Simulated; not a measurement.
## Calculated ³⁷Cl NMR of the central transition for SnCl4

Cell: a Materials Project structure (computed, not necessarily an observed phase), its atoms then relaxed with PBE in this cell.

Space group P2_1/c (No. 14); a = 9.9677, b = 6.7874, c = 10.0888 Å, β = 102.99°.

```csv
site,Wyckoff,site symmetry,x,y,z
Sn,4e,1,0.2521,0.9223,0.1313
Cl5,4e,1,0.3083,0.0838,0.9491
Cl9,4e,1,0.4396,0.5744,0.8149
Cl13,4e,1,0.1881,0.8992,0.5716
Cl17,4e,1,0.0704,0.4157,0.6927
```

One atom of each set is listed.

Method: Kohn–Sham DFT, r2SCAN, plane waves and PAW, scalar-relativistic, 500 eV cutoff, Γ-centred 3×4×3 k-points, Fermi–Dirac smearing 0.02 eV.

³⁷Cl has I = 3/2 and Q = -63.93 mb (Pyykkö 2018); at 23.5 T its Larmor frequency is ν₀ = 81.7 MHz. Only the quadrupole interaction is simulated: positions count from each site's isotropic chemical shift, and shift anisotropy, dipolar and J coupling are left out.

Task: Simulate the second-order pattern (static powder, Gaussian broadening 100 kHz) of site Cl13 (1 Sn at 2.31 Å).

Result: The calculation gives C_Q = -38.9 MHz and η = 0.01, so ν_Q = 19.4 MHz and the centre of gravity lies at -5656 ppm (-462 kHz).

| offset (kHz) | height |
| --- | --- |
| -1695.0 | 1 |
| -1577.5 | 57 |
| -1459.9 | 100 |
| -1342.3 | 60 |
| -1224.7 | 48 |
| -1107.1 | 41 |
| -989.6 | 37 |
| -872.0 | 35 |
| -754.4 | 33 |
| -636.8 | 32 |
| -519.2 | 31 |
| -401.7 | 30 |
| -284.1 | 30 |
| -166.5 | 30 |
| -48.9 | 29 |
| 68.6 | 24 |
| 186.2 | 24 |
| 303.8 | 26 |
| 421.4 | 29 |
| 539.0 | 33 |
| 656.5 | 41 |
| 774.1 | 67 |
| 891.7 | 48 |
| 1009.3 | 1 |

At Cl13 V_zz points along its bond to Sn (within 1°).

With ν_Q/ν₀ up to 0.24, terms beyond second order are no longer negligible.

The largest force is 0.3 eV/Å, so the atoms aren't at the calculated equilibrium and relaxing them would move these values. Without spin–orbit coupling (the program notes it for Sn) the gradients can shift by some per cent, and by up to a factor of two, as the program warns.

The run behind this (20 atoms in its input) took 3.4 min of wall time on one thread of Arm Neoverse V1. Command: `dft run input.yaml --threads 1 --pin off --max-ram 3072MiB --backend cpu --events-out ev --progress --plain --runs-dir out`. The host was shared, so the time is rough. The program was a development build.
